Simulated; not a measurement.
# Notes on AgCl

```xyz
4
Lattice="0.0000 4.2434 0.0000 4.2434 0.0000 0.0000 2.1217 2.1217 -5.1807" Properties=species:S:1:pos:R:3 pbc="T T T"
Ag    2.1217    2.1217   -3.9684
Ag    4.2434    4.2434   -1.2123
Cl    2.1217    2.1217   -1.5853
Cl    4.2434    4.2434   -3.5954
```

Method: r2SCAN, spin-orbit coupling; PAW, plane waves to 500 eV, 7×7×7 Γ-centred mesh, fermi-dirac occupations (width 0.1 eV), atoms fixed.

The state carries no moments; the state need not be the lowest.

Q: What does the stress say?

A: The pressure is 2.9 GPa (compression positive), so with the atoms held at these fractions the cell would first expand; the forces are large, so a full relaxation may end otherwise. The principal stresses -5.2, -5.2, 19.0 GPa differ, so its shape would change too.

Q: Which atom feels the largest force, and which way?

A: The largest is on Ag2 (and as large on other atoms): 1.48 eV/Å, components (0.00, 0.00, -1.48). It makes 0° with the line to a nearest neighbour, Cl4 at 2.38 Å, pointing towards it.

Q: What is the formation energy?

A: -0.25 eV an atom against the elements' usual phases (free molecules for gases, crystals otherwise, with no correction for O₂ or N₂), so it is bound against them; other compounds may still compete. Relaxing would lower it.

Q: Is there a gap?

A: It is a metal, with about 0.2 states/eV a cell as the mean within 0.25 eV of the Fermi level, mostly Cl p (45 %), Ag d (34 %) and Ag s (17 %).

Origin: a known structure type with other elements, at an estimated volume, so it need not be a known compound.

Run time: the run behind this (4 atoms in its input) took 99 s of wall time on 2 threads (processor not recorded). The program was a development build.
